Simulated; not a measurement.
# SnO2 monolayer (2H): modes against biaxial strain in the plane of the sheet, part 2 of 3

Aim: how do the optical modes of SnO2 monolayer (2H) shift and split under this strain?

DFT PBE, scalar-relativistic, plane waves, PAW; PAW set soft_1.

So far: The structure; Relaxation.

## (2) Relaxation (continued)

ELF in the ac plane at fractional y = 0.333, with atoms of O within 0.2 Å of it. It is the smooth field of the valence electrons, not physical close to the nuclei.

Values, 24 rows by 16 columns, each cell a mean:
```
0.00 0.00 0.00 0.00 0.00 0.00 0.00 0.00 0.00 0.00 0.00 0.00 0.00 0.00 0.00 0.00
0.00 0.00 0.00 0.00 0.00 0.00 0.00 0.00 0.00 0.00 0.00 0.00 0.00 0.00 0.00 0.00
0.00 0.00 0.00 0.00 0.00 0.00 0.00 0.00 0.00 0.00 0.00 0.00 0.00 0.00 0.00 0.00
0.00 0.00 0.00 0.00 0.00 0.00 0.00 0.00 0.00 0.00 0.00 0.00 0.00 0.00 0.00 0.00
0.00 0.00 0.00 0.00 0.00 0.00 0.00 0.00 0.00 0.00 0.00 0.00 0.00 0.00 0.00 0.00
0.00 0.00 0.00 0.00 0.00 0.00 0.00 0.00 0.00 0.00 0.00 0.00 0.00 0.00 0.00 0.00
0.00 0.00 0.00 0.00 0.00 0.00 0.00 0.00 0.00 0.00 0.00 0.00 0.00 0.00 0.00 0.00
0.00 0.00 0.00 0.00 0.00 0.00 0.00 0.00 0.00 0.00 0.00 0.00 0.00 0.00 0.00 0.00
0.00 0.00 0.00 0.00 0.00 0.00 0.00 0.00 0.00 0.00 0.00 0.00 0.00 0.00 0.00 0.00
0.00 0.00 0.00 0.00 0.00 0.00 0.00 0.00 0.00 0.00 0.00 0.00 0.00 0.00 0.00 0.00
0.00 0.00 0.00 0.00 0.00 0.00 0.00 0.00 0.00 0.00 0.00 0.00 0.00 0.00 0.00 0.00
0.00 0.00 0.00 0.00 0.00 0.00 0.00 0.00 0.00 0.00 0.00 0.00 0.00 0.00 0.00 0.00
0.00 0.00 0.00 0.00 0.00 0.00 0.01 0.01 0.02 0.03 0.04 0.04 0.03 0.03 0.02 0.01
0.12 0.03 0.01 0.01 0.02 0.09 0.22 0.36 0.47 0.54 0.58 0.58 0.55 0.50 0.40 0.27
0.40 0.18 0.09 0.09 0.14 0.32 0.57 0.75 0.81 0.76 0.66 0.63 0.73 0.80 0.78 0.65
0.21 0.22 0.23 0.23 0.22 0.21 0.23 0.28 0.33 0.36 0.36 0.36 0.36 0.34 0.30 0.24
0.39 0.18 0.11 0.11 0.15 0.31 0.55 0.73 0.79 0.75 0.64 0.62 0.72 0.79 0.76 0.62
0.16 0.05 0.01 0.01 0.03 0.11 0.27 0.43 0.54 0.62 0.65 0.66 0.63 0.57 0.47 0.33
0.00 0.00 0.00 0.00 0.00 0.00 0.01 0.02 0.04 0.05 0.06 0.06 0.05 0.04 0.03 0.01
0.00 0.00 0.00 0.00 0.00 0.00 0.00 0.00 0.00 0.00 0.00 0.00 0.00 0.00 0.00 0.00
0.00 0.00 0.00 0.00 0.00 0.00 0.00 0.00 0.00 0.00 0.00 0.00 0.00 0.00 0.00 0.00
0.00 0.00 0.00 0.00 0.00 0.00 0.00 0.00 0.00 0.00 0.00 0.00 0.00 0.00 0.00 0.00
0.00 0.00 0.00 0.00 0.00 0.00 0.00 0.00 0.00 0.00 0.00 0.00 0.00 0.00 0.00 0.00
0.00 0.00 0.00 0.00 0.00 0.00 0.00 0.00 0.00 0.00 0.00 0.00 0.00 0.00 0.00 0.00
```
Columns run along a (3.1 Å), rows up along c (28.7 Å). Atoms in or near the plane, at fractional coordinates: O at (0.67, 0.39), O at (0.67, 0.31).

## (3) Bringing the structure to rest

The relaxation is repeated from its end, on the mesh and smearing that suit the cell and gap now reached.

File input.yaml:

```yaml
crystal:
  lattice:
    - [3.1015086663, 0.0, 0.0]
    - [-1.5507543331, 2.685985295, 0.0]
    - [0.0, 0.0, 28.7]
  atoms:
    - { symbol: Sn, position: [0.3333333333, 0.6666666667, 0.3484320557] }
    - { symbol: O, position: [0.6666666667, 0.3333333333, 0.3912981121] }
    - { symbol: O, position: [0.6666666667, 0.3333333333, 0.3055659994] }
  periodic: [true, true, false]
kpoints:
  mp_grid: { grid: [12, 12, 1] }
hamiltonian:
  xc: pbe
  pseudopotentials: { kind: paw, paw: { folder: soft_1 } }
scf:
  occupations: { method: gaussian, width: 0.02 }
output:
  forces: true
  stress: true
  eigenvalues: true
  write_density: true
  write_potential: true
  elf: true
  volumetric_format: npy
relax:
  adjacent_minimum: "off"
  f_tol: 0.005
  max_steps: 80
  cell: { stress_2d_tol: 0.02 }
```

On the command line:

```
$ dft run input.yaml --threads 4 --pin off --max-ram 16384MiB --backend cpu --events-out ev --progress --plain --runs-dir out
```

Numbers of over 12 decimals in the logs are rounded to 6 here.

The log of the run:

```text
[...]
Crystal: 3 atoms, lattice volume = 239.088 Å³
Basis set: ecut = 420 eV, 4631 PW (Γ), exchange–correlation on 48×48×384 points (8 copies of the dense FFT grid, shifted against one another)
Bands: 17, of which v1, the nominal top of the filled ones, is band 13 counted from 1 (12 counted from 0)
Symmetry: 12 space group operations
[...]
--- Relaxed structure (1 steps of the walk, 1 accepted, 1 SCFs on fresh bases) ---
[...]
cell:  # Å, volume = 239.0884 Å³
    - [3.101509, -2.8867610028260496e-11, 0.0]
    - [-1.550754, 2.685985, 0.0]
    - [0.0, 0.0, 28.7]
  atoms:
    - { symbol: Sn, position: [0.333333, 0.666667, 0.348432] }
    - { symbol: O, position: [0.666667, 0.333333, 0.391298] }
    - { symbol: O, position: [0.666667, 0.333333, 0.305566] }
[key lines of the parts left out:]
SCF converged after 6 iterations
Free energy (F): -7157.152813 eV
Fermi energy:    -8.126319 eV
P = ½ c Tr σ = -0.0049 N/m
```

The job ended after 6.3 s (4 threads of Arm Neoverse V1, shared host; peak memory 0.51 GiB).

Little changed from the start: no atom moved by 0.005 Å and no cell edge by 0.1 %.

## (4) Tight relaxation

Phonons need small forces and stress, so the relaxation is finished with tight tolerances on 12×12×1 k points.

input.yaml, the sections that differ from step 3:

```yaml
crystal:
  lattice:
    - [3.1015086663, 0.0, 0.0]
    - [-1.5507543331, 2.6859852951, 0.0]
    - [0.0, 0.0, 28.7]
  atoms:
    - { symbol: Sn, position: [0.3333333333, 0.6666666667, 0.3484320557] }
    - { symbol: O, position: [0.6666666667, 0.3333333333, 0.3912981121] }
    - { symbol: O, position: [0.6666666667, 0.3333333333, 0.3055659994] }
  periodic: [true, true, false]
scf:
  occupations: { method: fixed }
relax:
  adjacent_minimum: "off"
  f_tol: 0.001
  max_steps: 60
  cell: { stress_2d_tol: 0.002 }
# kpoints, hamiltonian, output: as in step 3
```

The log of the run:

```text
[...]
Crystal: 3 atoms, lattice volume = 239.088 Å³
Basis set: ecut = 420 eV, 4631 PW (Γ), exchange–correlation on 48×48×384 points (8 copies of the dense FFT grid, shifted against one another)
Bands: 17, of which v1, the nominal top of the filled ones, is band 13 counted from 1 (12 counted from 0)
Symmetry: 12 space group operations
[...]
--- Relaxed structure (2 steps of the walk, 2 accepted, 1 SCFs on fresh bases) ---
[...]
cell:  # Å, volume = 239.0757 Å³
    - [3.101426, -2.8866840810914262e-11, 0]
    - [-1.550713, 2.685914, 0]
    - [0, 0, 28.7]
  atoms:
    - { symbol: Sn, position: [0.333333, 0.666667, 0.348432] }
    - { symbol: O, position: [0.666667, 0.333333, 0.391299] }
    - { symbol: O, position: [0.666667, 0.333333, 0.305565] }
[key lines of the parts left out:]
SCF converged after 9 iterations
Free energy (F): -7157.152818 eV
Fermi energy:    -8.451825 eV
P = ½ c Tr σ = 0.0004 N/m
```

Wall time 9.5 s (4 threads); peak memory 0.51 GiB.

Little changed from the start: no atom moved by 0.005 Å and no cell edge by 0.1 %.

This step gave:

```
gap on the k-mesh : 0.6505 eV
```

Valence density in the ac plane at fractional y = 0.333, with atoms of O within 0.2 Å of it. It is the smooth field of the valence electrons, not physical close to the nuclei.

Ten steps, logarithmic in the rise over the least value, from '_' (0.0 e/Å³) to '@' (5.5 e/Å³), each cell a mean:
```
________________________________
________________________________
________________________________
________________________________
________________________________
________________________________
________________________________
________________________________
________________________________
________________________________
________________________________
________________________________
________________________________
____________....::--------::::..
--::::::::--==**##@@@@@@@@%%**==
====++++++========++++++++======
----::::----==**##@@@@@@@@%%**++
..__________..::--========--::..
________________________________
________________________________
________________________________
________________________________
________________________________
________________________________
```
Columns run along a (3.1 Å), rows up along c (28.7 Å). Atoms in or near the plane, at fractional coordinates: O at (0.67, 0.39), O at (0.67, 0.31).

ELF in the ac plane at fractional y = 0.333, with atoms of O within 0.2 Å of it. It is the smooth field of the valence electrons, not physical close to the nuclei.

Values, 24 rows by 16 columns, each cell a mean:
```
0.00 0.00 0.00 0.00 0.00 0.00 0.00 0.00 0.00 0.00 0.00 0.00 0.00 0.00 0.00 0.00
0.00 0.00 0.00 0.00 0.00 0.00 0.00 0.00 0.00 0.00 0.00 0.00 0.00 0.00 0.00 0.00
0.00 0.00 0.00 0.00 0.00 0.00 0.00 0.00 0.00 0.00 0.00 0.00 0.00 0.00 0.00 0.00
0.00 0.00 0.00 0.00 0.00 0.00 0.00 0.00 0.00 0.00 0.00 0.00 0.00 0.00 0.00 0.00
0.00 0.00 0.00 0.00 0.00 0.00 0.00 0.00 0.00 0.00 0.00 0.00 0.00 0.00 0.00 0.00
0.00 0.00 0.00 0.00 0.00 0.00 0.00 0.00 0.00 0.00 0.00 0.00 0.00 0.00 0.00 0.00
0.00 0.00 0.00 0.00 0.00 0.00 0.00 0.00 0.00 0.00 0.00 0.00 0.00 0.00 0.00 0.00
0.00 0.00 0.00 0.00 0.00 0.00 0.00 0.00 0.00 0.00 0.00 0.00 0.00 0.00 0.00 0.00
0.00 0.00 0.00 0.00 0.00 0.00 0.00 0.00 0.00 0.00 0.00 0.00 0.00 0.00 0.00 0.00
0.00 0.00 0.00 0.00 0.00 0.00 0.00 0.00 0.00 0.00 0.00 0.00 0.00 0.00 0.00 0.00
0.00 0.00 0.00 0.00 0.00 0.00 0.00 0.00 0.00 0.00 0.00 0.00 0.00 0.00 0.00 0.00
0.00 0.00 0.00 0.00 0.00 0.00 0.00 0.00 0.00 0.00 0.00 0.00 0.00 0.00 0.00 0.00
0.00 0.00 0.00 0.00 0.00 0.00 0.01 0.01 0.02 0.03 0.04 0.04 0.03 0.03 0.02 0.01
0.12 0.03 0.01 0.01 0.02 0.09 0.22 0.36 0.47 0.54 0.58 0.58 0.55 0.50 0.40 0.27
0.40 0.18 0.09 0.09 0.14 0.32 0.57 0.75 0.81 0.76 0.66 0.63 0.73 0.80 0.78 0.65
0.21 0.22 0.23 0.23 0.22 0.21 0.23 0.28 0.33 0.36 0.36 0.36 0.36 0.34 0.30 0.24
0.39 0.18 0.11 0.11 0.15 0.31 0.55 0.73 0.79 0.75 0.64 0.62 0.72 0.79 0.76 0.62
0.16 0.05 0.01 0.01 0.03 0.11 0.27 0.43 0.54 0.62 0.65 0.66 0.63 0.57 0.47 0.33
0.00 0.00 0.00 0.00 0.00 0.00 0.01 0.02 0.04 0.05 0.06 0.06 0.05 0.04 0.03 0.01
0.00 0.00 0.00 0.00 0.00 0.00 0.00 0.00 0.00 0.00 0.00 0.00 0.00 0.00 0.00 0.00
0.00 0.00 0.00 0.00 0.00 0.00 0.00 0.00 0.00 0.00 0.00 0.00 0.00 0.00 0.00 0.00
0.00 0.00 0.00 0.00 0.00 0.00 0.00 0.00 0.00 0.00 0.00 0.00 0.00 0.00 0.00 0.00
0.00 0.00 0.00 0.00 0.00 0.00 0.00 0.00 0.00 0.00 0.00 0.00 0.00 0.00 0.00 0.00
0.00 0.00 0.00 0.00 0.00 0.00 0.00 0.00 0.00 0.00 0.00 0.00 0.00 0.00 0.00 0.00
```
Columns run along a (3.1 Å), rows up along c (28.7 Å). Atoms in or near the plane, at fractional coordinates: O at (0.67, 0.39), O at (0.67, 0.31).

Electrostatic potential energy in the ac plane at fractional y = 0.333, with atoms of O within 0.2 Å of it. With pseudopotentials it is smooth inside the atoms' cores, unlike the true potential.

Values in eV, 24 rows by 16 columns, each cell a mean:
```
  0   0   0   0   0   0   0   0   0   0   0   0   0   0   0   0
  0   0   0   0   0   0   0   0   0   0   0   0   0   0   0   0
  0   0   0   0   0   0   0   0   0   0   0   0   0   0   0   0
  0   0   0   0   0   0   0   0   0   0   0   0   0   0   0   0
  0   0   0   0   0   0   0   0   0   0   0   0   0   0   0   0
  0   0   0   0   0   0   0   0   0   0   0   0   0   0   0   0
  0   0   0   0   0   0   0   0   0   0   0   0   0   0   0   0
  0   0   0   0   0   0   0   0   0   0   0   0   0   0   0   0
  0   0   0   0   0   0   0   0   0   0   0   0   0   0   0   0
  0   0   0   0   0   0   0   0   0   0   0   0   0   0   0   0
  0   0   0   0   0   0   0   0   0   0   0   0   0   0   0   0
  0   0   0   0   0   0   0   0   0   0   0   0   0   0   0   0
  0   0   0   0   0   0   0   0   0   0   0   0   0   0   0   0
  0   0  -1  -1  -1   0   0   0  -1  -1  -2  -2  -1  -1   0   0
 -6  -6  -6  -6  -6  -6  -6 -11 -23 -27 -28 -28 -28 -25 -15  -6
-18 -23 -25 -26 -25 -21 -15 -11  -9  -9 -10 -10  -9  -9 -10 -13
 -7  -7  -8  -8  -8  -7  -7 -12 -23 -27 -28 -28 -27 -25 -16  -7
 -1  -1  -1  -1  -1  -1  -1  -1  -1  -3  -5  -5  -4  -2  -1  -1
  0   0   0   0   0   0   0   0   0   0   0   0   0   0   0   0
  0   0   0   0   0   0   0   0   0   0   0   0   0   0   0   0
  0   0   0   0   0   0   0   0   0   0   0   0   0   0   0   0
  0   0   0   0   0   0   0   0   0   0   0   0   0   0   0   0
  0   0   0   0   0   0   0   0   0   0   0   0   0   0   0   0
  0   0   0   0   0   0   0   0   0   0   0   0   0   0   0   0
```
Columns run along a (3.1 Å; values clipped at the 3rd and 97th percentile), rows up along c (28.7 Å). Atoms in or near the plane, at fractional coordinates: O at (0.67, 0.39), O at (0.67, 0.31).

The largest force component left is 0.57 meV/Å, within the tolerances set.

## (5) Modes at rest

The force constants come from the linear response of the density to a displacement.

The modes at rest are the reference of the series.

input.yaml, the sections that differ from step 4:

```yaml
crystal:
  lattice:
    - [3.1014260212, 0.0, 0.0]
    - [-1.5507130106, 2.6859137224, 0.0]
    - [0.0, 0.0, 28.7]
  atoms:
    - { symbol: Sn, position: [0.3333333333, 0.6666666667, 0.3484320557] }
    - { symbol: O, position: [0.6666666667, 0.3333333333, 0.3912986974] }
    - { symbol: O, position: [0.6666666667, 0.3333333333, 0.3055654141] }
  periodic: [true, true, false]
output:
  eigenvalues: true
phonons:
  method: dfpt
# kpoints, hamiltonian, scf: as in step 4
# relax: removed
```

The log of the run:

```text
Warning: crystal.symmetry: narrowed to the stabiliser of the run's FFT grids — unitary ops 12 → 6. A phonons.method: dfpt run fills in the rows of the dynamical matrix that it does not solve by its symmetry operations, which is exact only for operations that map its FFT grids onto themselves: filled in by any other, the frequencies could depend on the order in which like atoms are typed, or, by more than the grids' own error, on where the crystal sits among the grids' points. Excluded: 6 operations. The run can therefore solve more perturbations, solve them on more k-points, or both, and cost more. [rest of the remark cut]
[...]
Crystal: 3 atoms, lattice volume = 239.076 Å³
Basis set: ecut = 420 eV, 4631 PW (Γ), exchange–correlation on 48×48×384 points (8 copies of the dense FFT grid, shifted against one another)
Bands: 17, of which v1, the nominal top of the filled ones, is band 13 counted from 1 (12 counted from 0)
Symmetry: 12 space group operations
k-points: 43 of 144 (irreducible under 2 space group operations, time reversal used)
[...]
SCF iter   1: F=—  HF=-7160.094271 eV  |F-HF|=—  |Δ(HF+E_count)|=         —  Δρ=6.22e-2  dr2=1.12e1  ethr=3.10e-3  ⟨swp⟩=7.1  Hψ=4348  notcnv=0  defer=86
[...]
SCF iter  10: F=-7157.152818 eV  HF=-7157.152818 eV  |F-HF|=4.37e-11  |Δ(HF+E_count)|=  6.81e-10  Δρ=1.74e-7  dr2=2.89e-11  ethr=1.00e-12  ⟨swp⟩=21.3  Hψ=9684  notcnv=0
SCF 1 converged in 10 iterations: F = -7157.152818 eV  dr2 = 2.89e-11
  Residual-converged pass: ⟨swp⟩=1.0  Hψ=905  notcnv=0  max |occ|·‖R‖ = 7.0e-9 eV (tolerance 1.0e-8 eV)  dr2=2.89e-11  dr2_onsite=2.75e-12  max |Δocc| = 0.0e0
[...]
DFPT response loops at Γ: preconditioner auto → none (the input reference at scf.mixing.eps_inf says where Resta's filter doesn't serve); β = 0.50; Broyden in place of MSR1
SCF converged after 10 iterations
Free energy (F): -7157.152818 eV
[...]
Internal energy: -7157.152818 eV  (E = F + TS)
E sigma→0 (E₀):  -7157.152818 eV
Fermi energy:    -8.451821 eV
[...]
--- Band table (eV; the first three rows and the last of 43) ---
  k-point 0: bands = [... 9 lower, -9.8231, -9.2641, -9.2641, -9.1266, -7.8013, -2.7600, -0.3422, -0.1030]
  k-point 1: bands = [... 9 lower, -9.9164, -9.5303, -9.2761, -9.0836, -7.3850, -2.4251, -0.2197, 0.0404]
  k-point 2: bands = [... 9 lower, -10.1652, -10.1564, -9.3087, -8.9752, -6.6206, -1.6006, -0.1624, 0.2819]
  k-point 42: bands = [... 9 lower, -11.6832, -11.5108, -10.0012, -8.5221, -4.4221, -3.0666, 1.0083, 1.4317]
--- Phonons (Γ-DFPT): 6 representative perturbations + reference, on 43 of 144 k-points (Σ response iterations 27) ---
  ASR residual: 1.017e-4 → 0.000e0 eV/Å²; symmetrization residual: 1.064e-5 eV/Å²
  The last average, over the group as it would stand without the narrowing to the FFT grids, took up to 1.025e-6 eV/Å² of the zone centre's force constants
  ASR residual per site (eV/Å²): 1.02e-4 4.74e-5 5.84e-5
  Γ frequencies (cm⁻¹): -69.36 -69.36 0.00 0.00 0.00 324.90 324.90 513.36 619.65
  non-analytic LO–TO correction: not included (Born effective charges unavailable; polar crystals: no LO–TO splitting at Γ)
```

It took 36 s on 4 threads; peak memory 0.96 GiB; 2.3 min of CPU time.

This step gave:

```
sum-rule residual before enforcement                    : 1.02e-4 eV/Å²
point group                                             : -6m2
highest optical mode at the zone centre (no LO-TO term) : 619.6 cm⁻¹
lowest optical zone-centre mode                         : -69.36 cm⁻¹
```

Without the LO-TO term. Patterns of degenerate modes are one choice out of their space. Modes at Γ, with each element's share of the kinetic energy (negative means imaginary):

```
mode  frequency (cm⁻¹)  symmetry  Sn %  O %
   1             -69.4       E''     0  100
   2             -69.4       E''     0  100
   3               0.0  acoustic    79   21
   4               0.0  acoustic    79   21
   5               0.0  acoustic    79   21
   6             324.9        E'    21   79
   7             324.9        E'    21   79
   8             513.4      A2''    21   79
   9             619.6       A1'     0  100
```

Displacements in mode 1 (-69.4 cm⁻¹), the largest set to 1:
```
Sn1  0.00  0.00  0.00
O2   0.20  1.00  0.00
O3  -0.20 -1.00  0.00
```

Displacements in mode 6 (324.9 cm⁻¹), the largest set to 1:
```
Sn1  0.00 -0.27  0.00
O2   0.00  1.00  0.00
O3   0.00  1.00  0.00
```

Before it was imposed, the acoustic sum rule was missed by 1.0e-4 eV/Å². Small misses are needed for a sound result but don't prove that mesh and cutoff are converged. The lowest optical mode is imaginary, 69.4i cm⁻¹, so the energy falls along it.

## (6) A member of the series: biaxial strain of +5 % in the plane of the sheet

The cell takes a biaxial strain of +5 % in the plane of the sheet. The cell is held, and the atoms relax in it.

File input.yaml:

```yaml
crystal:
  lattice:
    - [3.2564973223, 0.0, 0.0]
    - [-1.6282486611, 2.8202094085, 0.0]
    - [0.0, 0.0, 28.7]
  atoms:
    - { symbol: Sn, position: [0.3333333333, 0.6666666667, 0.3484320557] }
    - { symbol: O, position: [0.6666666667, 0.3333333333, 0.3910386978] }
    - { symbol: O, position: [0.6666666667, 0.3333333333, 0.3058254136] }
  periodic: [true, true, false]
kpoints:
  mp_grid: { grid: [12, 12, 1] }
hamiltonian:
  xc: pbe
  pseudopotentials: { kind: paw, paw: { folder: soft_1 } }
scf:
  occupations: { method: gaussian, width: 0.02 }
output:
  forces: true
  stress: true
  eigenvalues: true
relax:
  adjacent_minimum: "off"
  f_tol: 0.001
  max_steps: 60
```

The log of the run:

```text
[...]
--- Relaxed structure (4 steps of the walk, 3 accepted, 0 SCFs on fresh bases) ---
  F+E_penalty+E_count = -7156.91983888 eV   max|allowed force component| = 1.520e-4 eV/Å
  cell:  # Å, volume = 263.5809 Å³
    - [3.256497, -2.8867591942398934e-11, 0.0]
    - [-1.628249, 2.820209, 0.0]
    - [0.0, 0.0, 28.7]
  atoms:
    - { symbol: Sn, position: [0.333333, 0.666667, 0.3484320557] }
    - { symbol: O, position: [0.666667, 0.333333, 0.391011] }
    - { symbol: O, position: [0.666667, 0.333333, 0.305853] }
[key lines of the parts left out:]
SCF converged after 5 iterations
Free energy (F): -7156.919839 eV
Fermi energy:    -8.085041 eV
P = ½ c Tr σ = -7.9797 N/m
```

The job ended after 9.6 s (4 threads; peak memory 0.52 GiB; 36 s of CPU time).

Hardly anything moved in the relaxation; the energy changed by under 0.2 meV an atom.

This step gave:

| Property | Result |
| --- | --- |
| gap on the k-mesh | 0.05960 eV |
| area per atom | 3.061 Å² |

The largest force component left is 0.15 meV/Å.

(Part 2 of 3 ends here.)

[Logs are printed without paths, hosts, clocks, repeated set-up lines and the standing remarks that a program may print on its own settings, such as how far it seeks lower states.]

[Hosts, paths, dates, database ids (printed as entryN), source tags and the programs' standing remarks are cut or masked in the printed files.]
